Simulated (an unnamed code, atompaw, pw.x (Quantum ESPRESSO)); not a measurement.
**From atom to crystal: PAW (atompaw) potential for iridium (Ir)**

atompaw 4.2.0.5 input, output lines left out:

```
Ir 77
GGA-PBESOL scalarrelativistic loggrid 2001 logderivrange -6 5 276
6 6 5 4 0 0
6 0 1
6 1 1
5 2 7
0 0 0
c
c
c
c
c
v
c
c
c
v
v
c
c
v
c
2
2.55 1.90 2.30 1.30
y
0.05
n
n
y
0.1
n
custom rrkj gramschmidtortho besselshape
bessel
2.55
2.55
1.80
2.55
2.55
2.55
```

Crystal test: diamond Ir in pw.x 7.5, no spin, 8³ k-points, Fermi–Dirac smearing 0.01 Ry, cutoffs 55/550 Ry. The reference is all-electron LAPW (unnamed code) with the same functional, mesh and smearing; V0 and B0 come from Birch–Murnaghan fits to the pressures at five volumes. Errors are pseudo minus all-electron; Δ is the rms difference of the E(V) curves that follow from these fits, minima aligned, over ±6 % about the mean V0. Mesh and smearing are coarse, so the numbers serve the comparison and aren't converged zero-temperature values; the lattice is a test structure that the element need not adopt.

| V (Å³/atom) | P all-electron (GPa) | P pseudo (GPa) |
| --- | --- | --- |
| 19.847 | 11.88 | 19.82 |
| 20.370 | 5.48 | 12.49 |
| 20.892 | -0.03 | 6.19 |
| 21.414 | -4.78 | 0.75 |
| 21.937 | -8.86 | -3.93 |

All-electron: a0 = 5.508 Å (V0 = 20.89 Å³/atom), B0 = 204.5 GPa.

Pseudopotential: mean pressure error (GPa): +6.33; a0 (Å): 5.561; a0 error (%): +0.96; B0 error (%): -0.8; Δ (meV/atom): 27.2. The largest radius (2.55 bohr) exceeds half the bond length (2.25 bohr), so the spheres overlap, which is one possible source of error among others. This is a poor potential for the solid.

Problem. At the middle volume, how do free energy and pressure move when the wave cutoff is lowered (ecutrho held at 550 Ry)?

Solution.

```
cutoff (Ry)  shift of F (meV/atom)  shift of P (GPa)
         25                 +150.3             -5.44
         33                  +85.5             -1.21
         44                   +6.3             -0.38
```

The run at the middle volume (29 k-points, 10 iterations) took about 31 s on one core of a shared host (AMD EPYC 7R43 64-Core Processor, 256 threads, 1004 GiB, load 66).
